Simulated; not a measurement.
What DFT gives for BiSCl

```xyz
12
Lattice="7.8404 0.0000 0.0000 0.0000 9.4067 0.0000 0.0000 0.0000 3.8368" Properties=species:S:1:pos:R:3 pbc="T T T"
Bi    1.0193    1.1946    0.9592
Bi    6.8212    8.2120    2.8776
Bi    4.9395    3.5087    0.9592
Bi    2.9010    5.8980    2.8776
Cl    3.7634    7.7135    0.9592
Cl    4.0770    1.6932    2.8776
Cl    7.6836    6.3965    0.9592
Cl    0.1568    3.0101    2.8776
S     6.4684    0.3763    0.9592
S     1.3721    9.0304    2.8776
S     2.5481    4.3271    0.9592
S     5.2923    5.0796    2.8776
```

Single point with r2SCAN, no spin polarisation. Cutoff 500 eV, PAW datasets, 4×3×7 Γ-centred k mesh, fermi-dirac filling (width 0.0114 eV).

What is the formation energy?

-0.57 eV an atom against the elements' usual phases (free molecules for gases, crystals otherwise, with no correction for O₂ or N₂), so it is bound against them; other compounds may still compete. Relaxing would lower it.

Which atom feels the largest force, and which way?

The largest is on Bi1 (and as large on other atoms): 2.63 eV/Å, components (1.01, 2.43, 0.00). It makes 122° with the line to a nearest neighbour, S10 at 2.50 Å.

What is the character of the valence top and the conduction bottom?

Within 0.7 eV of the edges, the states project mainly on S p (52 %), Cl p (21 %) and Bi s (14 %) below the gap and on Bi p (66 %) and S p (14 %) above it.

What is the band gap?

The gap is 1.85 eV, indirect (the least direct gap found is 2.06 eV). A semilocal functional usually gives too small a gap.

What do density and ELF say about some of the short contacts?

Bi–S at 2.50 Å: least valence density 0.54 e/Å³ and ELF 0.44 there. Bi–Cl at 2.78 Å: least valence density 0.30 e/Å³ and ELF 0.24 there. Both are smooth PAW fields, read partly inside the augmentation spheres.

Origin: a known structure type with other elements, at an estimated volume, so it need not be a known compound. Caveats: no spin-orbit coupling, which can shift this gap by tenths of an eV; atoms or cell far from equilibrium.

Cost: the run behind this (12 atoms in its input) took 2.9 min of wall time on one thread (processor not recorded). The program was a development build.
